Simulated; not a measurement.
Computed with DFT PBE, scalar-relativistic, plane waves, PAW. Several structures of Au2S3 from a search were relaxed, and the powder pattern of one of them was computed from 10° to 70° in 2θ (λ = 1.5406 Å).

Cu Kα1 powder pattern (kinematic, no thermal factors).
| 2θ (°) | relative intensity |
| --- | --- |
| 14.93 | 100 |
| 20.32 | 6 |
| 24.25 | 21 |
| 28.60 | 60 |
| 29.18 | 29 |
| 29.51 | 2 |
| 30.12 | 19 |
| 32.93 | 42 |
| 38.30 | 21 |
| 39.04 | 27 |
| 41.32 | 35 |
| 42.44 | 13 |
| 45.87 | 6 |
| 49.47 | 34 |
| 49.68 | 9 |
| 52.17 | 9 |
| 52.55 | 12 |
| 55.30 | 9 |
| 58.66 | 8 |
| 59.20 | 6 |
| 60.52 | 4 |
| 60.90 | 15 |
| 61.25 | 12 |
| 62.61 | 4 |
| 62.71 | 6 |
| 66.17 | 5 |
| 67.35 | 7 |
| 68.18 | 3 |
| 68.27 | 9 |
| 69.07 | 4 |
| 69.92 | 3 |

Problem. Which structure gives it?
A.

Space group P-3m1 (No. 164). a = 3.743 Å, b = 3.743 Å, c = 8.452 Å, α = 90.00°, β = 90.00°, γ = 120.00°
```csv
atom,site,symmetry,x,y,z
S,2d,3m.,0.6667,0.3333,0.3225
S,1a,-3m.,0.0000,0.0000,0.0000
Au,2d,3m.,0.6667,0.3333,0.8157
```

B.

Space group Fmm2 (No. 42). a = 7.334 Å, b = 11.859 Å, c = 6.115 Å, α = 90.00°, β = 90.00°, γ = 90.00°
```csv
atom,site,symmetry,x,y,z
S,4a,mm2,0.0000,0.0000,0.3449
S,8c,m..,0.0000,0.3682,0.0768
Au,8b,..2,0.2500,0.2500,0.5302
```

C.

Space group R-3m:H (No. 166). a = 3.742 Å, b = 3.742 Å, c = 22.671 Å, α = 90.00°, β = 90.00°, γ = 120.00°
| atom | site | symmetry | x | y | z |
| --- | --- | --- | --- | --- | --- |
| S | 3a | -3m | 0.0000 | 0.0000 | 0.0000 |
| S | 6c | 3m | 0.3333 | 0.6667 | 0.8760 |
| Au | 6c | 3m | 0.6667 | 0.3333 | 0.7354 |

Solution. B. Its strongest line, at 2θ = 14.93°, has d = λ/(2 sin θ) = 5.930 Å and is the (0 2 0) reflection of the conventional Fmm2 cell with a = 7.334 Å, b = 11.859 Å, c = 6.115 Å. The others have their strongest lines at 34.0° (R-3m); 34.9° (P-3m1). In energy it is the lowest of those shown.

These are computed cells and needn't be stable.

Cost: 3 of the runs behind this (PBE cell relaxation; inputs of 5 atoms) took 65 s to 3.4 min of wall time each, on one thread of Arm Neoverse V1. Launch command: `dft run input.yaml --threads 1 --pin off --max-ram 2560MiB --backend cpu --events-out ev --progress --plain --runs-dir out`. The hosts were shared, so the times are rough. The program was a development build.
